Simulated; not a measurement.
# What a trial cell of Te₂P relaxes into

Method: DFT PBE, scalar-relativistic, plane waves, PAW. Cutoff 420 eV, Γ-centred k mesh, Gaussian smearing, no spin polarisation in the final step.

The start puts Te₂P on the cuprite structure type (Pn-3m, No. 224), with P in place of O, Te in place of Cu, at a guessed volume.

```
Te P
1.0
     5.72427    0.00000    0.00000
     0.00000    5.72427    0.00000
     0.00000    0.00000    5.72427
Te P
4 2
Cartesian
  1.4311 1.4311 1.4311
  1.4311 4.2932 4.2932
  4.2932 4.2932 1.4311
  4.2932 1.4311 4.2932
  0.0000 0.0000 0.0000
  2.8621 2.8621 2.8621
```

Cell and atoms relax at zero pressure; the relaxation can't lower the symmetry of the start. After a coarse first stage the cell is made exact in the group found at 0.06 Å.

Energies over the elements count from the elements' standard structures at the same level, with no empirical corrections.

Describe the relaxed structure.

It keeps Pn-3m (No. 224). The result has the cuprite structure. Conventional cell: a = 5.929 Å. Te has 2 P at 2.57 Å; P has 4 Te at 2.57 Å.

```xyz
6
Lattice="5.9288 0.0000 0.0000 0.0000 5.9288 0.0000 0.0000 0.0000 5.9288" Properties=species:S:1:pos:R:3 pbc="T T T"
Te    1.4822    1.4822    1.4822
Te    1.4822    4.4466    4.4466
Te    4.4466    4.4466    1.4822
Te    4.4466    1.4822    4.4466
P     0.0000    0.0000    0.0000
P     2.9644    2.9644    2.9644
```

What are its volume, energy, density and gap?

The volume per atom is 34.73 Å³. The density is 4.56 g/cm³. The energy over the elements is 0.52 eV/atom. The gap on the 6×6×6 mesh is 0 eV (a metal).

The final run used a 6×6×6 mesh on its 6-atom cell and 0.10 eV smearing. The k mesh leaves about 4 meV/atom of noise in metals. Spin–orbit coupling is left out. A structure relaxed within its symmetry needn't be a true minimum.

Timing: 5 timed runs behind this (inputs of 3 to 6 atoms) took 4.8 to 32 s of wall time each (median 10 s), on one thread (processor not recorded). For example: PBE single point, 4.8 s; PBE cell relaxation (2 runs), 21 to 32 s each. The times give a sense of scale, and aren't a controlled comparison. The program was a development build.
